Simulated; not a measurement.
**Sn7Ir3 at a changed volume — ¹⁹³Ir nuclear quadrupole resonance**

Cell: a COD entry, relaxed with PBE at fixed cell and then changed (volume scaled by 1.01, ions relaxed).

```cif
data_Sn7Ir3
_symmetry_space_group_name_H-M 'Im-3m'
_symmetry_Int_Tables_number 229
_cell_length_a 9.3840
_cell_length_b 9.3840
_cell_length_c 9.3840
_cell_angle_alpha 90.000
_cell_angle_beta 90.000
_cell_angle_gamma 90.000
loop_
_atom_site_label
_atom_site_type_symbol
_atom_site_symmetry_multiplicity
_atom_site_Wyckoff_symbol
_atom_site_fract_x
_atom_site_fract_y
_atom_site_fract_z
Sn1 Sn 12 d 0.2500 0.0000 0.5000
Sn7 Sn 16 f 0.1651 0.1651 0.1651
Ir Ir 12 e 0.3425 0.0000 0.0000
```

One atom of each set is listed; the run and its k-mesh use a cell of 20 atoms with edges of 8.13, 8.13, 8.13 Å.

The numbers come from a DFT calculation (PBE, plane waves and PAW, scalar-relativistic, 420 eV cutoff, Γ-centred 5×5×5 k-points, Fermi–Dirac smearing 0.05 eV).

¹⁹³Ir: I = 3/2, Q = 751.0 mb (year-2017 value). Static lattice, zero field.

(1) At which frequencies do the ¹⁹³Ir NQR lines lie?

(2) And for ¹⁹¹Ir (I = 3/2, Q = 816.0 mb) on Ir?

Results:

(1) For I = 3/2 there is one line, ν = (|C_Q|/2)(1 + η²/3)^½.

| site | atoms | V_zz (10²¹ V/m²) | C_Q (MHz) | η | line frequencies (MHz) |
| --- | --- | --- | --- | --- | --- |
| Ir | 6 | -0.76 | -13.8 | 0.00 | 6.88 |

(2) C_Q scales with Q to -15.0 MHz, with lines at 7.48 MHz.

An axis of threefold or higher order runs through Ir, so V_zz lies along it and η is zero.

The run finds no gap above 0.1 eV (a metal, or nearly one), so the gradients can move by 10 % or more with the k-mesh. Spin–orbit coupling is left out, which by the program's warning shifts gradients at and beside heavy atoms such as Ir by some per cent, and by up to a factor of two. At this changed cell the PBE pressure is 5 GPa.

The relaxation (2 steps) took 30 s of wall time (1.9 min of CPU time) and 2 GiB at its peak, on 4 threads of Arm Neoverse V1 (aarch64; 8 cores open to the job, memory cap 8.0 GiB, no GPU), a shared host with a load of 0.3 a core.
